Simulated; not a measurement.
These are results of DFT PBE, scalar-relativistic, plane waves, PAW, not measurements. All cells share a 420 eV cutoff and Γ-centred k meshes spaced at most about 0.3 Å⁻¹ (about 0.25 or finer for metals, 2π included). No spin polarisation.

Temperature and zero-point effects are left out.

Question: Which of these relaxed structures of PtAu₂Se₄ is the lowest in energy?
A.

```xyz
7
Lattice="3.9570 -5.4954 0.0000 3.9570 5.4954 0.0000 0.0000 0.0000 3.7843" Properties=species:S:1:pos:R:3 pbc="T T T"
Pt    0.0000    0.0000    0.0000
Se    3.9570   -2.9816    0.0000
Se    1.6769    0.0000    1.8921
Se    6.2371    0.0000    1.8921
Se    3.9570    2.9816    0.0000
Au    1.9785   -2.7477    1.8921
Au    1.9785    2.7477    1.8921
```

B.

```xyz
7
Lattice="7.5278 0.0000 0.0000 0.0000 7.5278 0.0000 0.0000 0.0000 2.8341" Properties=species:S:1:pos:R:3 pbc="T T T"
Pt    0.0000    0.0000    0.0000
Se    1.7376    1.7376    0.0000
Se    5.7902    1.7376    0.0000
Se    5.7902    5.7902    0.0000
Se    1.7376    5.7902    0.0000
Au    0.0000    3.7639    1.4171
Au    3.7639    0.0000    1.4171
```

C.

```xyz
7
Lattice="7.1206 0.0000 0.0000 0.0000 3.7653 0.0000 -1.9676 0.0000 6.9622" Properties=species:S:1:pos:R:3 pbc="T T T"
Pt    0.0000    0.0000    0.0000
Se   -0.3265    0.0000    5.0507
Se    3.8142    1.8827    5.9035
Se    1.3388    1.8827    1.0587
Se    5.4795    0.0000    1.9115
Au    3.5603    1.8827    0.0000
Au   -0.9838    1.8827    3.4811
```

D.

```xyz
7
Lattice="4.0028 0.0000 0.0000 -2.0014 3.4666 0.0000 0.0000 0.0000 12.8471" Properties=species:S:1:pos:R:3 pbc="T T T"
Pt    0.0000    0.0000    6.4236
Se    0.0000    2.3110   11.3033
Se    2.0014    1.1555    1.5438
Se    2.0014    1.1555    5.2479
Se    0.0000    2.3110    7.5993
Au    0.0000    0.0000    2.3725
Au    0.0000    0.0000   10.4746
```

Answer: C. The next of these, A, lies 77 meV/atom higher. Forms: C P2/m; A Cmmm; D P-3m1; B P4/mmm. Counting Se atoms around Au and Pt (those within 1.25 times the shortest such distance or 1.15 times the sum of covalent radii; the shortest distance is added where it is long for a bond; a slash parts the counts of unlike sites): C has Pt 6, Au 2/4; A has Pt 6, Au 6; D has Pt 6, Au 3; B has Pt 4, Au 8 from 3.0 Å. Origin: A, B and D, invented; C, invented, then shaken at random and relaxed again.

No dispersion correction is applied, so the spacing and binding between layers, chains or molecules are poorly described (P-3m1), and this can change margins and order among such cells. Spin–orbit coupling, which can matter for Au and Pt, is left out. Cells relaxed within their symmetry can be saddle points. Some candidate types were left out of the draw beforehand, so a known form may be missing.
